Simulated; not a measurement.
**Is this YF₃ structure a true minimum?**

The structure comes from a generated guess, relaxed at this level; another structure or a mixture of phases may lie lower.

The calculation used an electronic-structure code, DFT PBE, scalar-relativistic, plane waves, PAW. Plane waves to 420 eV, a k mesh through Γ of 6×6×6 on the computed 8-atom cell and Gaussian smearing (0.02 eV); no spin polarisation.

The cell below (8 atoms, space group I4_1/amd (No. 141)) is relaxed within its symmetry.

```
Y F
1.0
    -4.25565    4.25565    2.19082
     4.25565   -4.25565    2.19082
     4.25565    4.25565   -2.19082
Y F
2 6
Direct
  0.00000 0.00000 0.00000
  0.75000 0.25000 0.50000
  0.50000 0.50000 0.00000
  0.87500 0.62500 0.75000
  0.87500 0.12500 0.25000
  0.87500 0.12500 0.75000
  0.37500 0.12500 0.25000
  0.25000 0.75000 0.50000
```

For the test it was strained at random (σ = 1.5 % a component), the atoms were moved at random (σ = 0.10 Å), and all was relaxed again on a coarse 4×4×4 mesh (in the run’s order of axes) with 0.10 eV smearing, with no symmetry imposed.

Problem. Does it come back?

Solution. It doesn't return. The energy falls by 7 meV/atom on that mesh, the volume changes by -8.1 %, and the end has space group Fdd2 (No. 43) at a loose tolerance. Relaxed again on a 6×6×6 mesh with 0.02 eV smearing, the new structure lies 7 meV/atom below the first (mesh in the axes of the run's cell; the cell below is made exact in the group named). Space group Fdd2 (No. 43), orthorhombic, a = 4.236 Å, b = 12.132 Å, c = 11.256 Å. Around Y lie 6 F at 2.19–2.20 Å; F on a site of symmetry 2 is surrounded by 2 Y at 2.20 Å; F on a site of symmetry 1 has 2 Y at 2.19–2.20 Å.

```
Y F
1.0
     0.00000    6.06608    5.62821
     2.11810    0.00000    5.62821
     2.11810    6.06608    0.00000
Y F
2 6
Direct
  0.99690 0.99690 0.00310
  0.24690 0.24690 0.25310
  0.54887 0.54887 0.45113
  0.55209 0.15189 0.24977
  0.20375 0.00023 0.09811
  0.00023 0.20375 0.69791
  0.15189 0.55209 0.04625
  0.79887 0.79887 0.70113
```

Wall-clock times with 8 atoms in the input, where recorded: PBE single point, 4.7 s; PBE cell relaxation (3 runs), 25 s to 5.1 min each. They ran on one thread of Arm Neoverse V1. Launch command: `dft run input.yaml --threads 1 --pin off --max-ram 2560MiB --backend cpu --events-out ev --progress --plain --runs-dir out`. This isn't a like-for-like benchmark. The hosts were shared, and the program was a development build.
